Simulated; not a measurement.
A crystal relaxed with r2SCAN has space group R3m:H (No. 160) and a = 3.545 Å, c = 17.534 Å.

| atom | site | x | y | z |
| --- | --- | --- | --- | --- |
| P | 3a | 0.6667 | 0.3333 | 0.3305 |
| Bi | 3a | 0.3333 | 0.6667 | 0.1674 |
| Xx | 3a | 0.3333 | 0.6667 | 0.0308 |
| Xx | 3a | 0.6667 | 0.3333 | 0.2212 |

With r2SCAN the valence top lies at Γ and the conduction bottom at F, 0.09 eV higher; the smallest vertical gap, at Γ, is 0.76 eV. With HSE06 the valence top lies at Γ and the conduction bottom at F, 0.49 eV higher; the smallest vertical gap, at Γ, is 1.26 eV. With PBE the valence top lies at Γ and the conduction bottom at F, 0.01 eV higher; the smallest vertical gap, at Γ, is 0.66 eV. (This is within a few times the smearing of 0.02 eV, so the filling near the edges can be smeared.) Meshes: r2SCAN 8×8×8, HSE06 6×6×6, PBE 8×8×8.

Question: Which element is Xx?
A. Al
B. Tl
C. In
D. B

Answer: D. Xx is B: an ordered 4-atom cell of BiB2P on the zincblende lattice (R3m). P has 4 B at 1.92–2.13 Å; Bi has 4 B at 2.25–2.39 Å and 6 Bi at 3.54 Å; B has 3 P at 2.13 Å and 1 Bi at 2.39 Å; B has 1 P at 1.92 Å and 3 Bi at 2.25 Å.

Spin-unpolarised throughout. Whether this structure exists isn't addressed.

Spin-orbit coupling is left out; in compounds of Pb, Bi, Tl or Hg it can lower a gap by up to about 1 eV, split its edges or invert the bands.

Wall times with 4 atoms in the input: PBE band structure, 7.2 s; r2SCAN single point, 15 s; PBE relaxation, 36 s; r2SCAN relaxation, 48 s; HSE06 single point, 3.4 min. They ran on 2 threads of Arm Neoverse V1. The times give a sense of scale, and aren't a controlled comparison. The hosts were shared, so the times are rough. The program was a development build.
